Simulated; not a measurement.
What a change of settings does to a run on Na2Te

The cell is built from the fluorite type as a first guess.

First run: DFT, PBE, PAW with the program's default frozen-core files, scalar-relativistic.

Command: `dft run input.yaml --threads 1 --pin off --max-ram 3072MiB --backend cpu --events-out ev --progress --plain --runs-dir out` The run took 18 s on 1 thread of Arm Neoverse V1, on a shared host, peak memory 0.39 GiB.

```yaml
crystal:
  lattice:
    - [0.0, 3.4879687308, 3.4879687308]
    - [3.4879687308, 0.0, 3.4879687308]
    - [3.4879687308, 3.4879687308, 0.0]
  atoms:
    - { symbol: Te, position: [0.0, 0.0, 0.0] }
    - { symbol: Na, position: [0.25, 0.25, 0.25] }
    - { symbol: Na, position: [0.75, 0.75, 0.75] }
kpoints:
  mp_grid: { grid: [9, 9, 9] }
scf:
  occupations: { method: fermi_dirac, width: 0.03 }
hamiltonian:
  xc: pbe
  pseudopotentials: { kind: paw }
output:
  forces: true
  stress: true
  write_density: true
  write_potential: true
  elf: true
  volumetric_format: npy
relax:
  f_tol: 0.005
  max_steps: 80
  cell: {}
```

Result: converged; relaxed volume 32.803 Å³/atom; 29 SCF iterations in all.

No spin–orbit coupling, which matters for the heavy atoms here.

A second input differs as follows:

```diff
@@ -12,14 +12,12 @@
 scf:
   occupations: { method: fermi_dirac, width: 0.03 }
+  max_iter: 50
 hamiltonian:
   xc: pbe
   pseudopotentials: { kind: paw }
+  hubbard: { sites: [{ species: Na, l: p, u_eff: -5.0 }] }
 output:
   forces: true
   stress: true
-  write_density: true
-  write_potential: true
-  elf: true
-  volumetric_format: npy
 relax:
   f_tol: 0.005
```

Question: What is wrong with it, and what does the program do?

Answer: The fault is an enormous or negative U. The run converged; relaxed volume 32.121 Å³/atom; 29 SCF iterations in all. Such numbers aren't properties of the crystal. The log ends:
```
    - [3.63881129283958, -1.0190744065791183e-34, 3.63881129283958]
    - [3.63881129283958, 3.63881129283958, 1.7833802115134566e-34]
  atoms:
    - { symbol: Te, position: [-2.8154600276755154e-34, 3.9753873799013825e-34, 2.0754072046024822e-34] }
    - { symbol: Na, position: [0.25, 0.25, 0.25] }
    - { symbol: Na, position: [0.75, 0.75, 0.75] }
```
